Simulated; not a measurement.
Problem. Write an input for a single-point calculation of LaPd3 with PBE (scalar-relativistic), a cutoff of 420 eV (density cutoff 4 times that), a Γ-centred 8×8×8 mesh and Gaussian smearing of 0.05 eV, without spin polarisation. Forces, stress and eigenvalues are wanted. The structure:
```
La Pd
1.0
     4.2420454856    0.0000000000    0.0000000000
     0.0000000000    4.2420454856    0.0000000000
     0.0000000000    0.0000000000    4.2420454856
La Pd
1 3
Direct
  0.0000000000 0.0000000000 0.0000000000
  0.0000000000 0.5000000000 0.5000000000
  0.5000000000 0.5000000000 0.0000000000
  0.5000000000 0.0000000000 0.5000000000
```

Solution. 
```yaml
crystal:
  lattice:
    - [4.2420454856, 0.0, 0.0]
    - [0.0, 4.2420454856, 0.0]
    - [0.0, 0.0, 4.2420454856]
  atoms:
    - { symbol: La, position: [0.0, 0.0, 0.0] }
    - { symbol: Pd, position: [0.0, 0.5, 0.5] }
    - { symbol: Pd, position: [0.5, 0.5, 0.0] }
    - { symbol: Pd, position: [0.5, 0.0, 0.5] }
basis:
  ecutwfc: 420
  ecutrho_ratio: 4
kpoints:
  mp_grid: { grid: [8, 8, 8] }
hamiltonian:
  xc: pbe
scf:
  occupations: { method: gaussian, width: 0.05 }
output:
  forces: true
  stress: true
  eigenvalues: true
```

Launched as:
```sh
dft run input.yaml --threads 2 --pin off --max-ram 2662MiB --backend cpu --events-out ev --progress --plain --runs-dir out
```

Run as written, it has 65 valence electrons, 1503 plane waves at Γ, 48 symmetry operations and 35 irreducible k-points; it took 6 SCF iterations in all. Cost: 2.9 s on 2 threads of Arm Neoverse V2, with other jobs on the host, peak memory 0.39 GiB.

The compound is reported in the structure type of the start.
